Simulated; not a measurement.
LaSb2 single point

Input file of the program:

```yaml
crystal:
  lattice:
    - [2.546941, 4.411426, 0.0]
    - [-2.546941, 4.411426, 0.0]
    - [0.0, 0.0, 3.739759]
  atoms:
    - { symbol: La, position: [0.0, 0.0, 0.0] }
    - { symbol: Sb, position: [0.3333, 0.3334, 0.5] }
    - { symbol: Sb, position: [0.6666, 0.6667, 0.5] }
  symmetry: { tolerance: 0.0003 }
kpoints:
  mp_grid: { grid: [8, 8, 9], shift: [0, 0, 0] }
  band_path:
    path:
      - [0.0, 0.0, 0.0]
      - [0.49999993, -3.0e-07, 0.0]
      - [0.66666637, 0.33333289, 0.0]
      - [0.0, 0.0, 0.0]
      - [0.0, 0.0, 0.5]
      - [0.49999993, -3.0e-07, 0.5]
      - [0.66666637, 0.33333289, 0.5]
      - [0.0, 0.0, 0.5]
      - [0.49999993, -3.0e-07, 0.5]
      - [0.49999993, -3.0e-07, 0.0]
      - [0.66666637, 0.33333289, 0.5]
    npoints: 6
magnetization:
  spin_polarized: false
scf:
  occupations: { method: fermi_dirac }
  lower_state_search: "off"
  max_iter: 200
hamiltonian:
  pseudopotentials: { kind: paw }
  xc: pbe
basis:
  ecutwfc: 420
  fft_grid_basis: typed
output:
  forces: true
  stress: true
  eigenvalues: true
  bader: true
  populations: true
  elf: true
  write_potential: true
  volumetric_format: npy
  dos:
    e_range: [-12, 8]
    de: 0.05
    projected: { site_lists: { La: [La], Sb: [Sb] } }
checkpoint:
  read: saved_state
```

The run starts from an earlier solution of this cell. 

Output (shortened):

```
Free energy (F): -19220.7394 eV
Harris-Foulkes:  -19220.7394 eV  (|F-HF|=1.94e-9)
Internal energy: -19220.6588 eV  (E = F + TS)
E sigma→0 (E₀):  -19220.6991 eV
Entropy (-TS):   -0.0805 eV (-26.849 meV/atom)
Fermi energy:    12.6724 eV
--- Per-component energies (eV) ---
  E_band       = -287.4020
  E_kinetic    = 610.2571
  E_local      = -3352.4454  (includes V_loc(G=0)·N_el)
  E_nonlocal   = 822.0256
  E_hartree    = 1515.3206
  E_xc         = -418.3394
  E_vxc        = -343.0480  (∫ρ·V_xc dr)
  E_paw        = -14568.8711  (= ΣΔE_a)
  E_vpaw       = -1054.8260  (= ΣTr[D̂ρ^β])
  E_aug_tail   =  0.0000  (compensation charges beyond the density's cutoff)
  E_ewald      = -3828.6063
  E_smearing   = -0.0805  (= −TS)
--- Stress (GPa, compression-positive) ---
        4.9023       0.0000       0.0000
        0.0000       4.9023       0.0000
        0.0000       0.0000       7.0761
  P = ⅓ Tr σ = 5.6269 GPa (56.269 kbar)
--- Löwdin populations: 3 sites ---
  site symbol       q [e]
     0     La     10.9751
     1     Sb     14.9491
     2     Sb     14.9491
  spilling = 0.0031 (of n_electrons = 41.0000)
--- Bader charges: 3 sites ---
  site symbol  charge [e]  shift [e]
     0     La      1.2584     0.0000
     1     Sb     -0.6292     0.0000
     2     Sb     -0.6292     0.0000
```

Absolute energies hang on the potentials; compare differences alone.

Origin: a known structure type with other elements, at an estimated volume, so it need not be a known compound. Caveats: f levels without a U or exact exchange are poorly placed.

Timing: the run behind this (3 atoms in its input) took 19 s (wall time) on one thread (processor not recorded). The program was a development build.
